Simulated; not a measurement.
The calculation used an electronic-structure code, DFT PBE, scalar-relativistic, plane waves, PAW. All cells share a 420 eV cutoff and Γ-centred k meshes spaced at most about 0.3 Å⁻¹ (about 0.25 or finer for metals, 2π included). No spin polarisation.

These are static total energies at zero pressure.

Question: Order these relaxed structures of CsAs₃ by energy, lowest first, with the energy over the lowest of them.
A.

```
Cs As
1.0
     4.71312    0.00000    0.00000
     0.00000    4.71312    0.00000
     0.00000    0.00000    4.71312
Cs As
1 3
Direct
  0.00000 0.00000 0.00000
  0.50000 0.50000 0.00000
  0.00000 0.50000 0.50000
  0.50000 0.00000 0.50000
```

B.

```
Cs As
1.0
    -1.73321    3.36876    5.19755
     1.73321   -3.36876    5.19755
     1.73321    3.36876   -5.19755
Cs As
1 3
Cartesian
  0.0000 3.3688 0.0000
  0.0000 0.0000 8.5366
  0.0000 0.0000 1.8585
  1.7332 0.0000 0.0000
```

C.

```
Cs As
1.0
     5.23488    0.00000    0.00000
     0.00000    5.23488    0.00000
     0.00000    0.00000    7.28484
Cs As
1 3
Cartesian
  2.6174 2.6174 3.6424
  0.0000 0.0000 5.0704
  0.0000 0.0000 2.2144
  0.0000 0.0000 0.0000
```

Answer: B (0 meV/atom), C (30 meV/atom), A (476 meV/atom). Forms: B Immm; C P4/mmm; A Cu3Au (L1_2) type, Pm-3m. Counting As atoms around Cs (those within 1.25 times the shortest such distance or 1.15 times the sum of covalent radii, 1.27 where that leaves under three): B has Cs 12; C has Cs 8; A has Cs 12. B holds As–As chains (shortest 2.54 Å); C holds As–As units of three or more atoms (shortest 2.21 Å) (bonds between like non-metal atoms; other contacts aren't counted). All come from invented guesses. The lowest form computed isn't among them: it has the Ni3Sn (D0_19) type, space group P6_3/mmc (No. 194), 32.9 Å³/atom and lies 152 meV/atom below the best shown. Even the lowest of the cells shown lies +0.12 eV/atom against the elements.

Cells relaxed within their symmetry can be saddle points. Some structure types and database cells were kept out of the candidates from the start, so a known form may be missing.
